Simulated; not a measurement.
# Energy ranking of Hf4Te structures

These are results of an electronic-structure code, DFT PBE, scalar-relativistic, plane waves, PAW, not measurements. All cells share a 420 eV cutoff and Γ-centred k meshes spaced at most about 0.3 Å⁻¹ (about 0.25 or finer for metals, 2π included). No spin polarisation.

Energies over the elements count from the elements' standard structures at the same level, with no fitted energy shifts.

These are static total energies at zero pressure. Larger cells and other orderings weren't all tried, so the list isn't exhaustive. These runs have no spin–orbit coupling, which can matter for Hf and Te. The reference form of Te is held partly by dispersion forces, which this level lacks.

Invented guesses were relaxed alike, and ends that match in structure were merged. ΔE counts from the first row. Coordination counts Hf atoms around Te (those within 1.25 times the shortest such distance or 1.15 times the sum of covalent radii, 1.27 where that leaves under three; a plus sign parts nearer from farther groups). The ends were matched against large subsets of the Crystallography Open Database and the Materials Project, so a missing match doesn't prove that a structure is unreported.

```csv
#,reached from,type and space group,atoms,Å³/atom,coordination,ΔE (meV/atom),gap on mesh (eV),in databases
1,a cell proposed by chemical analogy,P4/nmm (No. 129),10,24.3,Te 5,0,0.00,no match
2,a cell proposed by chemical analogy,I4/mmm (No. 139),5,22.3,Te 10,42,0.00,no match
3,a cell proposed by chemical analogy,P6_3/mmc (No. 194),10,23.2,Te 6,55,0.00,no match
4,a cell proposed by chemical analogy,I4/m (No. 87),5,22.4,Te 12,84,0.00,no match
5,PtPb4 type (P4/nbm),P4/nbm (No. 125),10,23.6,Te 8,97,0.00,no match
6,a cell proposed by chemical analogy,P-3m1 (No. 164),5,23.3,Te 6,113,0.00,no match
7,PbF4 type (I4/mmm),I4/mmm (No. 139),5,25.1,Te 6,443,0.00,no match
8,random cell,P6/mmm (No. 191),5,33.9,Te 2,707,0.00,no match
9,Ba4Rh type (Fd-3m),Fd-3m (No. 227),10,28.2,Te 4,812,0.00,no match
10,CrGa4 type (Im-3m),Im-3m (No. 229),5,26.9,Te 8,898,0.00,no match
11,Mn4N type (Pm-3m),Pm-3m (No. 221),5,28.1,Te 12+8,1357,0.00,no match
```

The lowest: Space group P4/nmm (No. 129), tetragonal, a = 3.760 Å, c = 17.166 Å. Around Hf on its first site lie 9 Hf at 3.04–3.18 Å, 1 Te at 3.09 Å and 4 Hf at 3.76 Å; Hf on its second site has 10 Hf at 3.04–3.28 Å and 4 Hf at 3.76 Å; Hf on its third site is surrounded by 4 Te at 2.98 Å, 5 Hf at 3.18–3.22 Å and 4 Hf at 3.76 Å; Hf on its fourth site is surrounded by 10 Hf at 3.06–3.28 Å and 4 Hf at 3.76 Å; around Te lie 5 Hf at 2.98–3.09 Å. Its energy over the elements is −0.22 eV/atom. A negative formation energy is needed for stability but isn't enough: competing phases decide. An observed structure of this formula, if there is one, may be missing.

```
CELL_PARAMETERS angstrom
3.75973 0.00000 0.00000
0.00000 3.75973 0.00000
0.00000 0.00000 17.16618
ATOMIC_POSITIONS crystal
Hf 0.00000 0.50000 0.72762
Hf 0.50000 0.00000 0.64172
Hf 0.50000 0.00000 0.82945
Hf 0.00000 0.50000 0.54953
Hf 0.50000 0.00000 0.45047
Hf 0.50000 0.00000 0.27238
Hf 0.00000 0.50000 0.35828
Hf 0.00000 0.50000 0.17055
Te 0.00000 0.50000 0.90773
Te 0.50000 0.00000 0.09227
```

The second: Space group I4/mmm (No. 139), tetragonal, a = 3.733 Å, c = 15.969 Å. Hf on its first site is surrounded by 9 Hf at 3.08–3.18 Å, 1 Te at 3.20 Å and 4 Hf at 3.73 Å; Hf on its second site is surrounded by 6 Hf at 3.09–3.21 Å, 4 Te at 3.09 Å and 4 Hf at 3.73 Å; Te is surrounded by 10 Hf at 3.09–3.20 Å and 4 Te at 3.73 Å. Counting Hf atoms around Te, the first has Te 5 and the second has Te 10. Cells relaxed within their symmetry can be saddle points. Some structure types and database cells were kept out of the candidates from the start, so a known form may be missing.
